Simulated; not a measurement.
Trial structures of TaGe4: starts and ends

Theory: DFT PBE, scalar-relativistic, plane waves, PAW. Settings: cutoff 420 eV, Γ-centred meshes spaced at most about 0.3 Å⁻¹, and about 0.25 Å⁻¹ or finer for metals (2π included), Gaussian smearing. No spin polarisation in the final relaxations.

Each guess was relaxed in cell and atoms at zero pressure, within the symmetry of its start. Temperature and zero-point effects are left out. Coordination counts Ge atoms around Ta (those within 1.25 times the shortest such distance or 1.15 times the sum of covalent radii; a plus sign parts nearer from farther groups).

| guess | made from | start group | V start (Å³/atom) | end group | V end (Å³/atom) | coordination at the end | gap on mesh (eV) | E over the lowest end (meV/atom) |
| --- | --- | --- | --- | --- | --- | --- | --- | --- |
| 1 | MnB4 type | Immm | 15.6 | Immm | 19.0 | Ta 8+4 | 0 | 0 |
| 2 | random cell | Pm-3m | 22.6 | Pm-3m | 22.0 | Ta 12+8 | 0 | 1063 |
| 3 | random cell | P-6m2 | 22.0 | ? | ? | ? | ? | ? |
| 4 | Ni4N type | Pm-3m | 19.1 | Pm-3m | 25.4 | Ta 6 | 0 | 399 |
| 5 | random cell | P-3m1 | 19.4 | P-3m1 | 19.5 | Ta 2 | 0 | 228 |

Guess 3 as it starts:

```
Ta Ge
1.0
     4.27840    0.00000    0.00000
    -2.13920    3.70520    0.00000
     0.00000    0.00000    6.93333
Ta Ge
1 4
Cartesian
  0.0000 2.4701 0.0000
  -1.0424 3.0719 3.4667
  0.0000 1.2665 3.4667
  1.0424 3.0719 3.4667
  0.0000 0.0000 0.0000
```

Task: Fill in the missing row: what does this guess relax into, and where does it rank?

Result: It ends in space group P-6m2 (No. 187), with a = 5.150 Å, c = 4.821 Å, 22.1 Å³/atom and no gap. It lies 0.31 eV/atom over the lowest end, above guess 5 and below guess 4. Counting Ge atoms around Ta, this end has Ta 9 and the lowest (guess 1) has Ta 8+4. This end holds Ge–Ge nets (shortest 2.54 Å); the lowest (guess 1) holds Ge–Ge bonds in all directions (shortest 2.47 Å).

```cif
data_structure
_symmetry_space_group_name_H-M 'P-6m2'
_symmetry_Int_Tables_number 187
_cell_length_a 5.1504
_cell_length_b 5.1504
_cell_length_c 4.8209
_cell_angle_alpha 90.000
_cell_angle_beta 90.000
_cell_angle_gamma 120.000
_cell_volume 110.75
loop_
_atom_site_label
_atom_site_type_symbol
_atom_site_symmetry_multiplicity
_atom_site_Wyckoff_symbol
_atom_site_fract_x
_atom_site_fract_y
_atom_site_fract_z
_atom_site_occupancy
Ta1 Ta 1 a 0.00000 0.00000 0.00000 1
Ge1 Ge 3 k 0.83564 0.16436 0.50000 1
Ge2 Ge 1 e 0.66667 0.33333 0.00000 1
```

The zero of energy is the elements' standard structures at the same level; no fitted shifts are applied.

Task: Is the lowest end bound against the elements?

Result: No: its formation energy is +0.24 eV/atom. The separate elements lie lower, so it is unstable against them.

Spin–orbit coupling, which can matter for Ta, is left out. A magnetic state wasn't ruled out in cells without spin, among them Pm-3m at 22.0 Å³/atom. Cells relaxed within their symmetry can be saddle points. A lower structure may well exist outside this small set. Some structure types and database cells were kept out of the candidates from the start, so a known form may be missing.

Timing: 5 of the runs behind this (PBE cell relaxation; inputs of 5 atoms) took 46 s to 4.5 min of wall time each (median 2.8 min), on one thread of Arm Neoverse V2. Launch command: `dft run input.yaml --threads 1 --pin off --max-ram 2560MiB --backend cpu --events-out ev --progress --plain --runs-dir out`. The hosts were shared with other jobs. The program was a development build.
